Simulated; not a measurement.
**Structure relaxation of S**

Computed with DFT PBE, scalar-relativistic, plane waves, PAW. Cutoff 420 eV, Γ-centred k mesh, Gaussian smearing, no spin polarisation in the final step.

S was placed on the omega structure type (P6/mmm, No. 191), at a guessed volume.

```xyz
3
Lattice="5.6656 0.0000 0.0000 -2.8328 4.9066 0.0000 0.0000 0.0000 3.4733" Properties=species:S:1:pos:R:3 pbc="T T T"
S     0.0000    0.0000    0.0000
S     0.0000    3.2711    1.7366
S     2.8328    1.6355    1.7366
```

Cell and atoms relax at zero pressure; the relaxation can't lower the symmetry of the start. After a coarse first stage the cell is made exact in the group found at 0.06 Å.

Energies count from the standard state of S at the same level.

(1) Describe the relaxed structure.

(2) What are its volume, energy, density and gap?

## Answers

(1) It keeps P6/mmm (No. 191), but not the shape of the type it started on. Conventional cell: a = 7.884 Å, c = 2.104 Å. S on Wyckoff site a (1 atom of the primitive cell) is coordinated by 2 S at 2.10 Å; around S on Wyckoff site d (2 atoms of the primitive cell) lie 2 S at 2.10 Å.

Space group P6/mmm (No. 191). a = 7.884 Å, b = 7.884 Å, c = 2.104 Å, α = 90.00°, β = 90.00°, γ = 120.00°
| atom | site | symmetry | x | y | z |
| --- | --- | --- | --- | --- | --- |
| S | 1a | 6/mmm | 0.0000 | 0.0000 | 0.0000 |
| S | 2d | -6m2 | 0.3333 | 0.6667 | 0.5000 |

(2) The volume per atom is 37.8 Å³, the density is 1.4 g/cm³ and the energy over the standard structure is 0.68 eV/atom. The gap on the 9×9×22 mesh is 0 eV (a metal).

The final run used a 9×9×22 mesh on its 3-atom cell and 0.10 eV smearing. For metals, differences of a few meV/atom aren't resolved. No dispersion correction is applied, so the spacing between layers, chains or molecules is poorly fixed, and with it the volume and density. Symmetry constrained the relaxation, so the result can be a saddle point.

This form isn't the element's structure at ambient conditions.

Cost: 5 timed runs behind this (inputs of 3 to 32 atoms) needed 0.35 to 25 s of wall time each (median 6.8 s), on 4 to 10 threads of Intel Xeon Platinum 8259CL (Skylake/Cascade Lake), where recorded. Among them: PBE single point, 0.35 s on 4 threads; PBE cell relaxation (3 runs), 3.6 to 17 s each on 4 threads. Launch command of the longest: `dft run input.yaml --threads 10 --pin off --max-ram 40960MiB --backend cpu --events-out ev --progress --plain --runs-dir out`. The times give a sense of scale, and aren't a controlled comparison. Some hosts were shared, and the program was a development build.
